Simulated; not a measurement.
# GaAsO4 — As-75 NMR of the central transition

Cell: a refined structure from the COD, its atoms then relaxed with PBE in this cell.

Space group P3_121 (No. 152); a = 4.9860, c = 11.3750 Å, γ = 120.00°.

| site | Wyckoff | site symmetry | x | y | z |
| --- | --- | --- | --- | --- | --- |
| Ga | 3a | .2. | 0.4463 | 0.0000 | 0.3333 |
| As | 3b | .2. | 0.4446 | 0.0000 | 0.8333 |
| O7 | 6c | 1 | 0.3918 | 0.3236 | 0.3804 |
| O13 | 6c | 1 | 0.3900 | 0.3006 | 0.8693 |

One atom of each set is listed.

Computed with an electronic-structure code: DFT, PBE, plane waves and PAW, scalar-relativistic, 550 eV cutoff, Γ-centred 5×5×2 k-points, Fermi–Dirac smearing 0.02 eV.

As-75 has I = 3/2 and Q = 311.0 mb (Pyykkö 2018); at 14.1 T its Larmor frequency is ν₀ = 103.1 MHz. Only the quadrupole interaction is simulated: positions count from each site's isotropic chemical shift, and J coupling is left out, as are shift anisotropy and dipolar coupling, which fast spinning averages.

Task: Simulate the second-order pattern (fast magic-angle spinning, Gaussian broadening 0.7 kHz) of site As (4 O at 1.70–1.71 Å).

Result: The calculation gives C_Q = -5.90 MHz and η = 0.06, so ν_Q = 2.95 MHz and the centre of gravity lies at -81.9 ppm (-8.45 kHz).

(offset (kHz), height): (-21.87, 0), (-20.99, 3), (-20.11, 5), (-19.23, 6), (-18.35, 6), (-17.47, 6), (-16.59, 6), (-15.71, 7), (-14.83, 7), (-13.95, 17), (-13.07, 74), (-12.19, 63), (-11.31, 47), (-10.43, 42), (-9.55, 40), (-8.67, 39), (-7.79, 40), (-6.90, 41), (-6.02, 45), (-5.14, 52), (-4.26, 69), (-3.38, 100), (-2.50, 32), (-1.62, 0)

The run behind this (18 atoms in its input) took 49 s (wall time) on one thread of Arm Neoverse V2. Launch command: `dft run input.yaml --threads 1 --pin off --max-ram 2560MiB --backend cpu --events-out ev --progress --plain --runs-dir out`. The host was shared with other jobs. The program was a development build.
